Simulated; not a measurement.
**O started on a Na site next to Na started in the widest void in rocksalt NaF, 65 atoms, charge 0**

All numbers come from an electronic-structure code (PAW, plane waves, no spin–orbit coupling) at the single k point (¼, ¼, ¼) without its symmetry partners. The atoms were relaxed with PBEsol in a fixed cell; other functionals are single points on those atoms unless said otherwise. The valence top and gap of the host come from its small cell on a dense mesh, with the band extrema sought between the mesh points, lined up by the mean potential, PBEsol gap 6.20 eV, HSE06 gap 8.50 eV.

Cell: a = 9.260 Å, b = 9.260 Å, c = 9.260 Å, α = 90.00°, β = 90.00°, γ = 90.00°.

Nearest atoms after relaxation, from the placed atom (for vacancies from the middle of the vacant sites): F at 1.51 Å, Na at 2.23 Å, Na at 2.27 Å, Na at 2.41 Å, F at 2.69 Å, Na at 2.88 Å, F at 3.00 Å, F at 3.02 Å.

Chemical potentials μ are those of reference phases of the elements at zero temperature by the same functional (the usual solids, diamond for C, grey Sn, and the molecules H2, N2, O2, F2, Cl2, Br2 and S8).

```tsv
functional	E(defect) − E(host) − Σ nμ + q·E_VBM (eV)	monopole (eV)	alignment (eV)	formation energy at E_F = VBM (eV)	moment (μB)	wall time, shared host
PBEsol	6.42	0.00	0.00	6.42	0 (no spin)	38 s on NVIDIA GB300 (relaxation)
HSE06	6.72	0.00	0.00	6.72	0 (no spin)	22 s on NVIDIA GB300
```

HSE06 one-electron levels near the gap (the ten most localised at most), from the host's valence top:

| level (eV) | spin | filling | atoms sharing it | element of the atom with most weight |
| --- | --- | --- | --- | --- |
| -0.01 | both | 2.00 | 8.1 | F |
| 0.07 | both | 2.00 | 6.9 | F |
| 0.08 | both | 2.00 | 7.8 | F |
| 0.11 | both | 2.00 | 4.4 | F |
| 0.16 | both | 2.00 | 6.5 | F |
| 0.22 | both | 2.00 | 5.2 | F |
| 0.29 | both | 2.00 | 3.6 | F |
| 1.95 | both | 2.00 | 1.6 | O |
| 2.07 | both | 2.00 | 1.5 | O |
| 8.01 | both | 0.00 | 2.1 | O |

All elements are taken at their own reference at once; growth conditions shift these energies, within the limits that competing phases set.

One k point and a cell of this size can leave errors of several tenths of an eV in such numbers.
